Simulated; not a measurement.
Method: PBE, scalar-relativistic; collinear spin; PAW, 420 eV, Γ-centred 10×10×10 mesh, 0.05 eV Gaussian smearing; PAW files: the program's generated set soft_2.

A crystal of composition XTe, relaxed at this level of theory, gives this pattern between 10° and 80°.

Cu Kα1 powder pattern (kinematic, no thermal factors).
2θ (°) (relative intensity): 21.79 (100), 25.21 (1), 35.95 (83), 42.43 (53), 51.76 (15), 56.80 (22), 64.63 (30), 69.08 (16), 76.23 (9)

Task: Which lattice and cell does the pattern come from?

Result: Cubic, space group F-43m (No. 216), a = 7.059 Å, b = 7.059 Å, c = 7.059 Å, α = 90.00°, β = 90.00°, γ = 90.00°. The line positions fix the lattice at most, not the space group, and lines under 1 % of the strongest aren't listed; this is the group of the computed cell.

The calculation on XTe, where X is one element, gave:

```yaml
Band_gap: zero (metallic)
Density_of_states_at_the_Fermi_level: about 4 states/(eV·atom)
Magnetic_state: ferromagnetic
Site_spin_moments: X 6.86 μB
Spin_moment_of_the_cell: 7.28 μB
Bader_charges: X 1.40; Te -1.40 e
f_electrons_orthogonalised_atomic_orbitals: X 7.34
Formation_energy_from_the_elements_0_K_uncorrected: -0.96 eV/atom
Bulk_modulus_Birch–Murnaghan: 29 GPa
```

Sites: X on 4a, Te on 4d.

Task: Which element is X?
A. Dy
B. Gd
C. Sm
D. Eu

Result: B. X is Gd, so the compound is GdTe.

This is a trial structure: such lanthanide and actinide compounds mostly take the rock-salt structure.

Without a U the 4f levels of Gd lie too near the Fermi level, so their share of the states there, and what hangs on it, is overstated. These numbers lack spin–orbit coupling. Site moments are of spin, integrated over atomic spheres.

Run times: 8 of the runs behind this (inputs of 2 atoms) took 40 s to 2.1 min of wall time each (median 59 s), on 2 threads of Arm Neoverse N1. Launch command: `dft run input.yaml --threads 2 --pin off --max-ram 2662MiB --backend cpu --events-out ev --progress --plain --runs-dir out`. The hosts were shared, and the program was a development build.
